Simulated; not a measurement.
Computed with an electronic-structure code, DFT PBE, scalar-relativistic, plane waves, PAW. Settings: cutoff 420 eV, Γ-centred meshes spaced at most about 0.3 Å⁻¹, and about 0.25 Å⁻¹ or finer for metals (2π included), Gaussian smearing. No spin polarisation.

Each guess is relaxed in cell and atoms at zero pressure, on a coarse mesh first where it starts far from rest and then on a converged one. The steps can't lower the symmetry of the start, but it can rise. Energies are static (0 K, no zero-point motion).

Two unrelaxed guesses for Al₂GaSb₃:

A.

```
Al Ga Sb
1.0
     4.57813    0.00000    0.00000
    -2.28906    3.96478    0.00000
     0.00000    0.00000    7.58371
Al Ga Sb
2 1 3
Direct
  0.33333 0.66667 0.73049
  0.33333 0.66667 0.26186
  0.00000 0.00000 0.53562
  0.66667 0.33333 0.47781
  0.66667 0.33333 0.04455
  0.00000 0.00000 0.94968
```

B.

```
Al Ga Sb
1.0
     3.22194    1.86019    4.76449
    -3.22194    1.86019    4.76449
     0.00000   -3.72037    4.76449
Al Ga Sb
2 1 3
Direct
  0.53870 0.53870 0.53870
  0.69837 0.69837 0.69837
  0.22563 0.22563 0.22563
  0.48516 0.89178 0.48516
  0.48516 0.48516 0.89178
  0.89178 0.48516 0.48516
```

Question: Which guess leads to the lower structure, and by how much?

Answer: A ends lower, by 178 meV/atom. A: P3m1 at 22.9 Å³/atom → P3m1 at 24.6 Å³/atom; B: R3m at 28.6 Å³/atom → R3m at 26.3 Å³/atom. Counting Sb atoms around Al and Ga (those within 1.25 times the shortest such distance or 1.15 times the sum of covalent radii; a plus sign parts nearer from farther groups; the shortest distance is added where it is long for a bond; a slash parts the counts of unlike sites), the end of A has Al 3/6, Ga 3+4 and the end of B has Al 3/6, Ga 6+3 from 3.4 Å. End of A. Conventional cell: a = 4.191 Å, c = 9.694 Å. Al on its first site has 6 Sb at 2.89 Å and 1 Al at 3.13 Å; Ga is surrounded by 3 Al at 2.76 Å, 3 Sb at 2.94 Å and 4 Sb at 3.64–3.77 Å; around Sb on its first site lie 6 Al at 2.88–2.89 Å; 3 more sites not described. End of B. Conventional cell: a = 6.666 Å, c = 12.315 Å. Al on its first site is surrounded by 6 Sb at 2.80–2.83 Å; Ga is surrounded by 1 Al at 2.76 Å, 6 Sb at 3.44 Å and 3 Sb at 3.76 Å; around Sb lie 3 Al at 2.80–2.94 Å; 1 more site not described.

Ends held by symmetry can be saddle points. Even the lowest of the cells shown lies +0.09 eV/atom against the elements. Spin–orbit coupling, which can matter for Sb, is left out. Some candidate types were left out of the draw beforehand, so a known form may be missing.
